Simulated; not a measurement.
The elements of this relaxed trial crystal are hidden behind letters.

```
lattice vectors (Å)
   2.6800    0.0000    0.0000
  -1.3400    2.3209    0.0000
   0.0000    0.0000    8.2337
fractional positions
X 0.6667 0.3333 0.5000
Z 0.3333 0.6667 0.7506
Z 0.3333 0.6667 0.2494
Z 0.6667 0.3333 0.0000
```

Computed with DFT PBE, scalar-relativistic, plane waves, PAW. Settings of the last relaxation (4-atom cell): 420 eV, 18×18×6 k points, Gaussian smearing of 0.10 eV, no spin polarisation.

| Property | Result |
| --- | --- |
| Space group | P-6m2 (No. 187) |
| Conventional cell | a = 2.680 Å, c = 8.234 Å |
| Volume per atom | 12.80 Å³ |
| Density | 7.06 g/cm³ |
| Energy over the elements | −0.06 eV/atom |
| Gap on the 18×18×6 mesh of the 4-atom cell | 0 eV (a metal) |

Energies are uncorrected and count from the elements' standard states at the same level.

Q: X is a p-block element of period 3 and Z is a d-block element of period 4. Which elements are they?

A: X = Al, Z = Cu, so the formula is AlCu3. Density times volume gives a mean mass of 7.06 × 12.80/1.6605 = 54.4 u per atom, and this set has 54.4 u. Among the elements that the hints allow, noble gases aside, only these give it. Around Al lie 6 Cu at 2.58 Å and 6 Al at 2.68 Å; Cu on a site of symmetry 3m has 9 Cu at 2.57–2.68 Å and 3 Al at 2.58 Å; Cu on a site of symmetry -6m2 is surrounded by 12 Cu at 2.57–2.68 Å.

Symmetry constrained the relaxation, so the result can be a saddle point. Another cell of AlCu3 relaxed alike, in R-3m, lies 45 meV/atom lower, so this cell isn't the stable form at this level.

Wall-clock times with 4 atoms in the input, where recorded: PBE single point, 1.8 s; PBE cell relaxation (3 runs), 7 s to 2 min each. They ran on one thread of Intel Xeon 6975P-C (Granite Rapids). Launch command: `dft run input.yaml --threads 1 --pin off --max-ram 2560MiB --backend cpu --events-out ev --progress --plain --runs-dir out`. The times give a sense of scale, and aren't a controlled comparison. The hosts were shared, so the times are rough. The program was a development build.
